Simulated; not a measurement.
**What DFT gives for Sc3GeB**

```
Sc Ge B
1.0
     4.49952   -0.09024    0.02414
    -0.09024    4.38255   -0.09043
     0.02414   -0.09043    4.46199
Sc Ge B
3 1 1
Cartesian
  4.4283 1.9640 2.0965
  2.3291 -0.0517 2.1763
  2.1020 2.1644 0.1347
  -0.0305 4.1412 4.3175
  2.2379 2.1978 2.2206
```

Method: r2SCAN, no spin polarisation; PAW, plane waves to 500 eV, 4×4×4 (shifted by 0.5, 0.5, 0 steps) mesh, fermi-dirac occupations (width 0.0335 eV), atoms fixed.

What is the character of the valence top and the conduction bottom?

Within 0.7 eV of the edges, the states project mainly on Sc d (60 %) and B p (28 %) below the gap and on Sc d (86 %) above it.

Describe some of the short contacts.

Sc–B at 2.09 Å: least valence density 0.55 e/Å³ and ELF 0.28 there. Ge–Sc at 3.00 Å: least valence density 0.16 e/Å³ and ELF 0.20 there. These are pseudo-fields; inside the PAW spheres they differ from the all-electron ones.

Is the cell too large or too small?

The pressure is 9.3 GPa (compression positive), so with the atoms held at these fractions the cell would first expand; the forces are large, so a full relaxation may end otherwise. The principal stresses 4.5, 9.0, 14.2 GPa differ, so its shape would change too.

What is the band gap?

The gap on the k mesh is 0.07 eV; the mesh may miss the band edges, so the true gap of this level can be smaller.

How is the charge shared?

Bader charges in e: Sc +1.46, Ge -2.08, B -2.30. In the mean Sc gives up most and B takes most.

Which atom feels the largest force, and which way?

The largest is on Sc3: 3.24 eV/Å, components (0.30, -0.03, -3.23). It makes 171° with the line to a nearest neighbour, B5 at 2.09 Å, pointing away from it.

Origin: a known structure type with other elements, at an estimated volume, so it need not be a known compound. Caveats: an odd or shifted mesh can miss the band edges, so this level's true gap may be smaller; atoms or cell far from equilibrium; the gap is not wide against the smearing.

Run time: the run behind this (5 atoms in its input) took 69 s of wall time on one thread (processor not recorded). The program was a development build.
